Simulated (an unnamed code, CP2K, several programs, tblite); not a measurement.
Energy against volume for an ordered 4-atom cell of InGaBi2 on the zincblende lattice (R3m), at fixed shape and fractional coordinates, computed by several methods (PBE and r2SCAN, where shown, with plane waves in the unnamed code); the cell shown is that of r2SCAN. With free coordinates or axes held, a curve is too stiff, and on another method's shape its minimum isn't the method's own volume. The symmetry is R3m (No. 160, trigonal); a = 4.646 Å, c = 22.684 Å in the conventional setting, 35.34 Å³ an atom. Ga has 4 Bi at 2.75–2.80 Å; In has 4 Bi at 2.89–2.92 Å; Bi has 3 Ga at 2.80 Å and 1 In at 2.92 Å; Bi has 1 Ga at 2.75 Å and 3 In at 2.89 Å. No spin polarisation. The prototype was imposed, so other structures may be more stable. Energies count from each curve's lowest point; fits are third-order Birch-Murnaghan.

```cif
data_structure
_symmetry_space_group_name_H-M 'P 1'
_symmetry_Int_Tables_number 1
_cell_length_a 8.0232
_cell_length_b 8.0232
_cell_length_c 8.0232
_cell_angle_alpha 33.663
_cell_angle_beta 33.663
_cell_angle_gamma 33.663
_cell_volume 141.37
loop_
_atom_site_label
_atom_site_type_symbol
_atom_site_fract_x
_atom_site_fract_y
_atom_site_fract_z
_atom_site_occupancy
Ga1 Ga 0.00097 0.00097 0.00097 1
In1 In 0.49914 0.49914 0.49914 1
Bi1 Bi 0.37025 0.37025 0.37025 1
Bi2 Bi 0.87964 0.87964 0.87964 1
```

PBE/SZV (CP2K), on the shape of the cell shown:
```
V (Å³/atom)  E (meV/atom)
     31.101        170.97
     33.222         66.09
     35.342         11.28
     37.463          0.00
     39.584          9.75
```
The points scatter about the fit by more than 0.3 meV an atom, so no fit is quoted.

Task: PBE, on the shape of its own relaxed cell, gives
```csv
V (Å³/atom),E (meV/atom)
34.707,15.09
35.814,3.51
36.922,0.00
38.030,3.26
39.137,12.17
```
What equilibrium volume and bulk modulus follow?

Result: V₀ = 36.91 Å³ an atom and B₀ = 33 GPa.

PBE/DZVP (CP2K), on the shape of the cell shown:

| V (Å³/atom) | E (meV/atom) |
| --- | --- |
| 31.101 | 139.79 |
| 33.222 | 49.05 |
| 35.342 | 4.11 |
| 37.463 | 0.00 |
| 39.584 | 13.63 |

The points scatter about the fit by more than 0.3 meV an atom, so no fit is quoted.

Task: GFN2-xTB (tblite), on the shape of the cell shown, as a cluster of 108 atoms at the zone centre, gives
```csv
V (Å³/atom),E (meV/atom)
31.101,135.22
33.222,44.02
35.342,4.21
37.463,0.00
39.584,20.83
```
What equilibrium volume and bulk modulus follow?

Result: V₀ = 36.67 Å³ an atom and B₀ = 37 GPa.

r2SCAN, on the shape of its own relaxed cell:
```
V (Å³/atom)  E (meV/atom)
     33.222         17.29
     34.282          4.04
     35.342          0.00
     36.403          3.71
     37.463         13.93
```
V₀ = 35.33 Å³ an atom and B₀ = 39 GPa.

Wall times: PBE single point in the unnamed code (5 runs, 4 atoms), 7.3 to 8.7 s each on 2 threads; r2SCAN single point in the unnamed code (5 runs, 4 atoms), 15 to 16 s each on 2 threads. They ran on Arm Neoverse V1. The hosts were shared, and the unnamed code was a development build.
